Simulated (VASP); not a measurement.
# SiO2 (P3_121) in VASP: a series of runs, part 3 of 3

VASP 6.6.1.

## Step 5: Relaxation of cell and atoms, r2SCAN

Contents of INCAR:

```
PREC = Accurate ; ENCUT = 600
EDIFF = 1E-6 ; ISMEAR = 0
SIGMA = 0.05 ; LREAL = False
LASPH = True ; NELM = 100
ALGO = Normal ; ISIF = 3
LWAVE = False ; LCHARG = False
METAGGA = R2SCAN ; LMIXTAU = True
IBRION = 2 ; NSW = 60
EDIFFG = -0.005
```

Contents of KPOINTS:

```
Automatic mesh
0
Gamma
  5 5 4
```

Contents of POSCAR:

```
SiO2
1.0
    4.9130000000      0.0000000000      0.0000000000
   -2.4565000000      4.2547828088      0.0000000000
    0.0000000000      0.0000000000      5.4050000000
Si O
3 6
Direct
    0.4697000000      0.0000000000      0.3333333333
    0.0000000000      0.4697000000      0.6666666667
    0.5303000000      0.5303000000      0.0000000000
    0.4135000000      0.2669000000      0.2142333333
    0.7331000000      0.1466000000      0.5475666667
    0.8534000000      0.5865000000      0.8809000000
    0.2669000000      0.4135000000      0.7857666667
    0.1466000000      0.7331000000      0.4524333333
    0.5865000000      0.8534000000      0.1191000000
```

Potentials or basis: VASP PAW PBE potentials, release 64 (Si, O).

Launch:

```sh
cat potpaw_PBE.64/Si/POTCAR potpaw_PBE.64/O/POTCAR > POTCAR
mpirun -np 1 vasp_std > vasp.out
```

OUTCAR:

```text
PREC = Accurate
   ENCUT = 600
   EDIFF = 1E-6
   ISMEAR = 0
   LREAL = False
   LASPH = True
   NELM = 100
   ISIF = 3
   METAGGA = R2SCAN
   IBRION = 2
   NSW = 60
   EDIFFG = -0.005

 ion  position               nearest neighbor table
   1  0.470  0.000  0.333-   4 1.60   8 1.60   9 1.61   5 1.61   3 3.06   3 3.06   2 3.06   2 3.06

   2  0.000  0.470  0.667-   7 1.60   5 1.60   6 1.61   8 1.61   3 3.06   3 3.06   1 3.06   1 3.06

   3  0.530  0.530  0.000-   6 1.60   9 1.60   7 1.61   4 1.61   2 3.06   2 3.06   1 3.06   1 3.06

   4  0.413  0.267  0.214-   1 1.60   3 1.61
   5  0.733  0.147  0.548-   2 1.60   1 1.61
   6  0.853  0.587  0.881-   3 1.60   2 1.61
   7  0.267  0.413  0.786-   2 1.60   3 1.61
   8  0.147  0.733  0.452-   1 1.60   2 1.61
   9  0.587  0.853  0.119-   3 1.60   1 1.61

  LATTYP: Found a hexagonal cell.
 ALAT       =     4.9130000000
 C/A-ratio  =     1.1001424791

  Lattice vectors:

 A1 = (   4.9130000000,   0.0000000000,   0.0000000000)
 A2 = (  -2.4565000000,   4.2547828088,   0.0000000000)
 A3 = (   0.0000000000,   0.0000000000,   5.4050000000)

Analysis of symmetry for initial positions (statically):
=====================================================================
 Subroutine PRICEL returns:
 Original cell was already a primitive cell.

 Routine SETGRP: Setting up the symmetry group for a
 hexagonal supercell.

 Subroutine GETGRP returns: Found  6 space group operations
 (whereof  2 operations were pure point group operations)
 out of a pool of 24 trial point group operations.

The static configuration has the point symmetry C_2 .
 The point group associated with its full space group is D_3 .

Analysis of symmetry for dynamics (positions and initial velocities):
=====================================================================
 Subroutine PRICEL returns:
 Original cell was already a primitive cell.

 Routine SETGRP: Setting up the symmetry group for a
 hexagonal supercell.

 Subroutine GETGRP returns: Found  6 space group operations
 (whereof  2 operations were pure point group operations)
 out of a pool of 24 trial point group operations.
[... 133 lines left out ...]
   METAGGA = R2SCAN    functional components
   LHFCALC =     F    Hartree Fock is set to
   AEXX    =    0.0000 exact exchange contribution
   IVDW    =     0    specifies the selected vdW correction
   LEPSILON=     F    determine dielectric tensor
   LRPA    =     F    only Hartree local field effects (RPA)
 conjugate gradient relaxation of ions
 non-spin polarized calculation
 Gauss-broadening in eV      SIGMA  =   0.05
  energy-cutoff  :      600.00
  volume of cell :      112.98
 maximum number of plane-waves:      3792
 NGX is ok and might be reduce to    40
   NGX = 19   NGY = 19   NGZ = 21

--------------------------------------- Ionic step        1  -------------------------------------------

 number of electron      48.0000007 magnetization

 Free energy of the ion-electron system (eV)
  ---------------------------------------------------
  ext. energy  EPLUGINS =         0.00000000
  ---------------------------------------------------
  free energy    TOTEN  =       -89.44663035 eV

  energy without entropy =      -89.44663035  energy(sigma->0) =      -89.44663035

------------------------ aborting loop because EDIFF is reached ----------------------------------------

  FORCE on cell =-STRESS in cart. coord.  units (eV):
  Direction    XX          YY          ZZ          XY          YZ          ZX
  --------------------------------------------------------------------------------------
  -------------------------------------------------------------------------------------
  Total        1.5145213      1.5145213      1.1814221     -0.0000000      0.0000000      0.0000000
  in kB       21.4766288     21.4766288     16.7531248     -0.0000000      0.0000000      0.0000000
  external PRESSURE =      19.9021274 kB  Pullay stress =       0.0000000 kB
[... 110 lines left out ...]
  FREE ENERGIE OF THE ION-ELECTRON SYSTEM (eV)
  ---------------------------------------------------
  free  energy   TOTEN  =       -89.4543636958 eV

  energy  without entropy=      -89.4543636958  energy(sigma->0) =      -89.45436370

[... ionic steps 4 to 29 ...]

--------------------------------------- Ionic step       30  -------------------------------------------

 number of electron      48.0000003 magnetization

------------------------ aborting loop because EDIFF is reached ----------------------------------------
[... 81 lines left out ...]
--------------------------------------- Ionic step       32  -------------------------------------------

 number of electron      48.0000003 magnetization

 Free energy of the ion-electron system (eV)
  ---------------------------------------------------
  ext. energy  EPLUGINS =         0.00000000
  ---------------------------------------------------
  free energy    TOTEN  =       -89.45559300 eV

  energy without entropy =      -89.45559300  energy(sigma->0) =      -89.45559300

 E-fermi :   0.9188     XC(G=0):  -9.7184

 val. band max:        0.6137404752   @ k =   0.4000   0.2000   0.0000
 cond. band min:       7.2368037884   @ k =   0.0000   0.0000   0.0000
 fundamental gap:      6.6230633132
 Fermi energy:         0.9187946078

 k-point     1 :       0.0000    0.0000    0.0000
  band No.  band energies     occupation
      1     -19.7647      2.00000
      2     -18.2605      2.00000
      3     -18.2605      2.00000
      4     -17.6340      2.00000
      5     -17.6075      2.00000
      6     -17.6075      2.00000
[... 569 lines left out ...]
  FREE ENERGIE OF THE ION-ELECTRON SYSTEM (eV)
  ---------------------------------------------------
  free  energy   TOTEN  =       -89.4555930002 eV

  energy  without entropy=      -89.4555930002  energy(sigma->0) =      -89.45559300

 reached required accuracy - stopping structural energy minimisation
```

Wall time 30 min (1 thread of Intel Xeon 6975P-C (Granite Rapids), shared host); peak memory 0.31 GiB.

Results:

* Free energy: -89.4556 eV
* Relaxed volume: 12.59 Å³/atom
* Relaxed cell: a = 4.914 Å, b = 4.914 Å, c = 5.416 Å, α = 90.00°, β = 90.00°, γ = 120.00°
* Space group after relaxing (to 0.05 Å): P3_121 (No. 152)
* Energy gained by relaxing: 1.0 meV/atom
* Ionic steps: 32
* Pressure after relaxing: 0.0 GPa
* Band gap on the k mesh: 6.62 eV, indirect (least direct gap 6.91 eV)

Forces in eV/Å, atoms in the order of the input:
```
Si  -0.002  0.000  0.000
Si   0.001 -0.002  0.000
Si   0.001  0.002  0.000
O    0.002  0.002  0.000
O   -0.003  0.001  0.000
O    0.001 -0.003  0.000
O    0.001  0.003  0.000
O    0.002 -0.002  0.000
O   -0.003 -0.001  0.000
```

Step by step:
| step | energy change (eV) | largest force (eV/Å) | pressure (GPa) | volume (Å³) |
| --- | --- | --- | --- | --- |
| 1 | 0.0000 | 0.2016 | 1.99 | 112.98 |
| 2 | 0.0216 | 0.5072 | -2.95 | 115.55 |
| 3 | -0.0077 | 0.0977 | 0.26 | 113.84 |
| 4 | -0.0062 | 0.1639 | -0.65 | 114.32 |
| 5 | -0.0082 | 0.0196 | -0.05 | 114.00 |
| 6 | -0.0082 | 0.0187 | -0.05 | 114.00 |
| 7 | -0.0083 | 0.0202 | 0.03 | 113.96 |
| 8 | -0.0083 | 0.0270 | 0.11 | 113.93 |
| 9 | -0.0084 | 0.0161 | 0.09 | 113.94 |
| 10 | -0.0084 | 0.0163 | 0.08 | 113.94 |
| 11 | -0.0084 | 0.0147 | 0.06 | 113.95 |
| 12 | -0.0084 | 0.0160 | 0.06 | 113.95 |
| 13 | -0.0084 | 0.0190 | 0.05 | 113.96 |
| 14 | -0.0084 | 0.0111 | -0.02 | 113.98 |
| 15 | -0.0085 | 0.0126 | -0.02 | 113.98 |
| 16 | -0.0085 | 0.0093 | -0.05 | 113.99 |
| 17 | -0.0085 | 0.0097 | -0.07 | 114.00 |
| 18 | -0.0085 | 0.0107 | -0.06 | 113.98 |
| 19 | -0.0085 | 0.0124 | -0.05 | 113.94 |
| 20 | -0.0086 | 0.0152 | -0.01 | 113.84 |
| 21 | -0.0087 | 0.0274 | 0.06 | 113.66 |
| 22 | -0.0087 | 0.0237 | 0.06 | 113.65 |
| 23 | -0.0088 | 0.0118 | 0.05 | 113.62 |
| 24 | -0.0088 | 0.0399 | 0.02 | 113.56 |
| 25 | -0.0088 | 0.0313 | 0.03 | 113.58 |
| 26 | -0.0088 | 0.0300 | 0.01 | 113.57 |
| 27 | -0.0089 | 0.0260 | -0.04 | 113.54 |
| 28 | -0.0089 | 0.0180 | -0.15 | 113.48 |
| 29 | -0.0089 | 0.0107 | -0.11 | 113.43 |
| 30 | -0.0090 | 0.0141 | -0.03 | 113.32 |
| 31 | -0.0089 | 0.0155 | -0.01 | 113.30 |
| 32 | -0.0090 | 0.0029 | 0.02 | 113.27 |

Final structure:
```yaml
crystal:
  lattice:
    - [4.91436, 0.00000, 0.00000]
    - [-2.45718, 4.25596, 0.00000]
    - [0.00000, 0.00000, 5.41554]
  atoms:
    - { symbol: Si, position: [0.46821, 0.00000, 0.33333] }
    - { symbol: Si, position: [0.00000, 0.46821, 0.66667] }
    - { symbol: Si, position: [0.53179, 0.53179, 0.00000] }
    - { symbol: O, position: [0.41307, 0.27010, 0.21605] }
    - { symbol: O, position: [0.72990, 0.14297, 0.54938] }
    - { symbol: O, position: [0.85703, 0.58693, 0.88271] }
    - { symbol: O, position: [0.27010, 0.41307, 0.78395] }
    - { symbol: O, position: [0.14297, 0.72990, 0.45062] }
    - { symbol: O, position: [0.58693, 0.85703, 0.11729] }
```

Levels at points of the mesh, in eV from the valence-band top:
```csv
k point,band 22,band 23,band 24,band 25,band 26,band 27
"(0.00, 0.00, 0.00)",-0.71,-0.29,-0.29,6.62,10.09,10.09
"(0.00, 0.00, 0.50)",-0.22,-0.22,-0.07,8.63,8.63,9.77
```

Caveat: the PAW data sets were made with another functional, which shifts forces and pressure a little; an odd mesh through Γ misses points on the zone boundary, where band edges often lie.

## Step 6: The runs side by side

```csv
level,potentials or basis,gap on the mesh (eV),pressure (GPa),relaxed volume (Å³/atom),largest force (eV/Å)
PBE+D3(BJ),"VASP PAW PBE potentials, release 64 (Si, O)",5.86,0.0,12.58,0.02
PBE,"VASP PAW PBE potentials, release 64 (Si, O)",5.69,-0.1,13.33,0.02
LDA,"VASP PAW LDA potentials, release 64 (Si, O)",5.85,0.0,12.17,-
r2SCAN,"VASP PAW PBE potentials, release 64 (Si, O)",6.62,0.0,12.59,-
```

Alike in all rows: task relaxation of cell and atoms; no spin polarisation; cell relaxed; k mesh 5 × 5 × 4; cutoff (eV) 600; smearing gaussian 0.05 eV.

Caveats: an odd mesh through Γ misses points on the zone boundary, where band edges often lie; the PAW data sets were made with another functional, which shifts forces and pressure a little (some runs).

Total energies depend on the potentials used, so only differences within one code and one set of settings carry meaning.
